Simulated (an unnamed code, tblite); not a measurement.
## A script for PbIBr (GFN1-xTB)

These are simulated results from tblite 0.8.0, not measurements. The cell was built from a prototype and was relaxed with r2SCAN in plane waves (unnamed code). It may be hypothetical. It is a single sheet, repeated along a and b, with vacuum along c. All runs are without spin polarisation.

The sheet's in-plane cell has a = 4.538 Å, b = 4.538 Å (γ = 120.0°), and its outermost atoms lie 3.51 Å apart along the normal. Pb is surrounded by 3 Br at 3.07 Å and 3 I at 3.25 Å; Br is surrounded by 3 Pb at 3.07 Å; I is surrounded by 3 Pb at 3.25 Å.

tblite solves periodic systems at the zone centre alone, so the script builds a cluster of 3×3×1 conventional cells (27 atoms), which folds in a coarse mesh of k points.

The script, run.py:

```python
import json
from ase import Atoms
from ase.build import make_supercell
from ase.units import Bohr, GPa, Hartree
from tblite.interface import Calculator

atoms = Atoms(['Pb', 'Br', 'I'],
              cell=[[4.537509, -0.0, -0.0], [-2.268754, 3.929598, -0.0], [-0.0, -0.0, 30.496953]],
              scaled_positions=[[0.0, 0.0, 0.298686], [0.333333, 0.666667, 0.350898], [0.666667, 0.333333, 0.235751]],
              pbc=True)
cluster = make_supercell(atoms, [[3, 0, 0], [0, 3, 0], [0, 0, 1]])
calc = Calculator('GFN1-xTB', cluster.numbers, cluster.positions / Bohr, lattice=cluster.cell[:] / Bohr, periodic=cluster.pbc)
calc.set('temperature', 0.02 / Hartree)
calc.set('max-iter', 150)
res = calc.singlepoint()
levels = res.get('orbital-energies') * Hartree
nv = round(res.get('orbital-occupations').sum() / 2)
cells = len(cluster) // len(atoms)
out = {'energy_per_cell': res.get('energy') * Hartree / cells, 'homo': levels[nv - 1], 'lumo': levels[nv],
       'stress': (-res.get('virial') * Hartree / cluster.get_volume() / GPa).tolist(), 'charges': res.get('charges')[:len(atoms)].tolist(), 'electrons': 2 * nv / cells}
json.dump(out, open('results.json', 'w'))
for key, value in out.items():
    print(key, value)
```

Command: `python run.py`.

What it printed:

```
------------------------------------------------------------
  cycle        total energy    energy error   density error
------------------------------------------------------------
      1     -83.99645857272  -8.3902426E+01   6.1060859E-01
      2     -86.25259435822  -2.2561358E+00   1.8682125E-01
      3     -86.47647526198  -2.2388090E-01   1.2045584E-01
      4     -86.45543358147   2.1041681E-02   1.3242024E-01
      5     -86.47128946212  -1.5855881E-02   1.1108810E-01
      6     -86.56407317402  -9.2783712E-02   7.9511859E-03
      7     -86.56440756397  -3.3438995E-04   7.1797927E-03
      8     -86.56478464754  -3.7708357E-04   2.6584572E-03
      9     -86.56482928013  -4.4632587E-05   3.2865875E-04
     10     -86.56482994050  -6.6036833E-07   4.0274575E-05
     11     -86.56482995089  -1.0396519E-08   1.4430955E-05
------------------------------------------------------------

energy_per_cell -261.72766710305496
homo -9.79492032865015
lumo -6.249028293860081
stress [[-0.8644300818135928, -1.7078327888477584e-05, 1.0338604562751975e-05], [-1.7078327888482023e-05, -0.8644489031832657, -5.5469031614725674e-06], [1.0338604562764286e-05, -5.546903161463731e-06, -0.740087893274228]]
charges [0.5007397789207249, -0.28117974959475767, -0.21956089275480753]
electrons 18.0
```

The cycle table is in hartree for the whole cluster, and the lines after it are in eV (the energy for one cell). The printed stress is in GPa and positive in compression, and the pressure is its mean diagonal, here averaged over the vacuum too.

GFN1-xTB gives a gap of 3.55 eV. On the same cell, plane-wave PBE (unnamed code, 6×6×1 k points and the special points) gives a gap of 2.70 eV and r2SCAN a gap of 3.12 eV; on shared hosts these took about 13 and 36 core-seconds on the 3-atom cell. Spin-orbit coupling, left out in all these runs, can cut or reorder the gap by tenths of an eV, up to about 1 eV with Pb or Bi. xTB was fitted to molecules, so gaps, charges and pressures of solids can be far off, and the gap also depends on the size of the cluster.

xTB was fitted mostly to molecules, and a small cluster samples few k points, so gaps, pressures and kinks along a curve can be far from a solid's.

Spin-orbit coupling is left out; in compounds of Pb, Bi, Tl or Hg it can lower a gap by up to about 1 eV, split its edges or invert the bands.
